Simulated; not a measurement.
# LaS (rocksalt): zero-pressure volume and bulk modulus with revPBE + D3(BJ)

One table from this session's results is given with a row withheld; the runs are named, their logs left out.

Computed with an electronic-structure code (DFT revPBE + D3(BJ), scalar-relativistic, plane waves, PAW, unless a step's input says otherwise).

1 further run of the same task is left out (it didn't finish).

## The system as given

Symmetry: Fm-3m, No. 225, cubic system. The conventional cell has a = 5.842 Å, b = 5.842 Å, c = 5.842 Å, α = 90.00°, β = 90.00°, γ = 90.00°. La (site symmetry m-3m) has 6 S at 2.92 Å as nearest neighbours. Around S (site symmetry m-3m) lie 6 La at 2.92 Å.

Structure file:

```cif
data_structure
_symmetry_space_group_name_H-M 'P 1'
_symmetry_Int_Tables_number 1
_cell_length_a 4.1309
_cell_length_b 4.1309
_cell_length_c 4.1309
_cell_angle_alpha 60.000
_cell_angle_beta 60.000
_cell_angle_gamma 60.000
_cell_volume 49.85
loop_
_atom_site_label
_atom_site_type_symbol
_atom_site_fract_x
_atom_site_fract_y
_atom_site_fract_z
_atom_site_occupancy
La1 La 0.50000 0.50000 0.50000 1
S1 S 0.00000 0.00000 0.00000 1
```

An earlier run on this cell at PBE gave 1.78 GPa at 24.923 Å³/atom (8×8×8 mesh), a metal on this mesh.

The first run:

Input file input.yaml:

```yaml
crystal:
  lattice:
    - [0.0, 2.9210009391, 2.9210009391]
    - [2.9210009391, 0.0, 2.9210009391]
    - [2.9210009391, 2.9210009391, 0.0]
  atoms:
    - { symbol: La, position: [0.5, 0.5, 0.5] }
    - { symbol: S, position: [0.0, 0.0, 0.0] }
basis:
  ecutwfc: 420
  ecutrho_ratio: 4
kpoints:
  mp_grid: { grid: [8, 8, 8] }
hamiltonian:
  xc: revpbe
  dispersion: d3bj
scf:
  occupations: { method: gaussian, width: 0.05 }
output:
  forces: true
  stress: true
  eigenvalues: true
```

Launch:

```console
$ dft run input.yaml --threads 4 --pin off --max-ram 6144MiB --backend cpu --events-out ev --progress --plain --runs-dir out
```

Among the steps run: At the given cell; Stepping to 24.585 Å³/atom; Stepping to 24.317 Å³/atom; Volume × 0.98 of the new zero; Volume × 1.02 of the new zero; Volume × 0.96 of the new zero; Volume × 1.04 of the new zero.

One table of the session follows, with a row left open; its other results are not shown here.

| volume (Å³/atom) | energy (meV/atom) | pressure (GPa) |
| --- | --- | --- |
| 23.344 | 11.43 | 3.92 |
| 23.831 | 2.75 | 1.85 |
| 24.317 | 0.00 | 0.00 |
| 24.803 | ? | ? |
| 25.290 | 9.88 | -3.13 |

**Question.** Estimate the row for volume (Å³/atom) = 24.803.

Worked estimate for «energy (meV/atom)». A straight line through the neighbours (24.317, 0.00) and (25.290, 9.88) gives 0.00 + (9.88 − 0.00) × (24.803 − 24.317) / (25.290 − 24.317) = 4.93; a parabola fitted to 3 rows on both sides gives 2.37.

**Answer.** energy (meV/atom): 2.56; pressure (GPa): -1.65. In «energy (meV/atom)» the line misses by +2.37 and the parabola by -0.19.

volume (Å³/atom), energy (meV/atom) and a bar:
```
    23.34       11.4 ##############################
    23.83        2.7 #######
    24.32        0.0 
    24.80        2.6 #######
    25.29        9.9 ##########################
```

Cost: 8 of the runs behind this (inputs of 2 atoms) took 0.46 to 0.94 s of wall time each (median 0.47 s), on 4 threads of Arm Neoverse V2. For example: PBE single point, 0.87 s. The hosts were shared, and the program was a development build.
